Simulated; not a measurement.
Level of theory: DFT PBE, scalar-relativistic, plane waves, PAW. Each cell gets a short relaxation within its symmetry: 420 eV, a coarse mesh through Γ, smearing of 0.2 eV, at most 16 steps to 0.08 eV/Å and 0.8 GPa. No spin polarisation. Energies are free energies per atom, good to about 0.1 eV/atom between metallic cells, end volumes are rough, and groups of ends are read at 0.1 Å.

Two unrelaxed guesses for Si₆Ge:

A.

Space group P6/mmm (No. 191). a = 4.670 Å, b = 4.670 Å, c = 7.236 Å, α = 90.00°, β = 90.00°, γ = 120.00°
```csv
atom,site,symmetry,x,y,z
Si,4h,3m.,0.3333,0.6667,0.3859
Si,2c,-6m2,0.3333,0.6667,0.0000
Ge,1a,6/mmm,0.0000,0.0000,0.0000
```

B.

Space group Amm2 (No. 38). a = 7.526 Å, b = 6.937 Å, c = 4.195 Å, α = 90.00°, β = 90.00°, γ = 90.00°
```tsv
atom	site	symmetry	x	y	z
Si	8f	1	0.8817	0.7496	0.3837
Si	4e	m..	0.5000	0.1233	0.2325
Ge	2b	mm2	0.5000	0.0000	0.8915
```

**Question.** Which is lower as given, and which after relaxing?

**Answer.** As given, A is lower by 1.89 eV/atom. Relaxed, both reach the same group and a like arrangement, but the cells still differ (a = 4.473 Å, c = 7.510 Å against a = 4.377 Å, c = 7.727 Å), so at the screen's loose tolerances they are two strained forms of one type, 0.00 eV/atom apart, too close to order. A goes from P6/mmm at 19.5 Å³/atom to P6/mmm at 18.6 Å³/atom and gains 1.90 eV/atom. B goes from Amm2 at 15.6 Å³/atom to P6/mmm at 18.3 Å³/atom and gains 3.79 eV/atom. The closest pair in A goes from Si–Si at 1.65 Å to Si–Si at 2.45 Å. The closest pair in B goes from Si–Ge at 1.67 Å to Si–Ge and Si–Si at 2.52 Å. At the end, in A: around Si on a site of symmetry 3m lie 5 Si at 2.45–2.60 Å; Si on a site of symmetry -6m2 has 5 Si at 2.45–2.58 Å and 3 Ge at 2.58 Å; around Ge lie 6 Si at 2.58 Å.

Time and hardware: of two of the runs behind this (PBE cell relaxation; inputs of 7 atoms), the shorter took 13 s of wall time and the longer 49 s, on one thread of Intel Xeon Platinum 8488C (Sapphire Rapids). Launch command: `dft run input.yaml --threads 1 --pin off --max-ram 2560MiB --backend cpu --events-out ev --progress --plain --runs-dir out`. The hosts were shared, and the program was a development build.
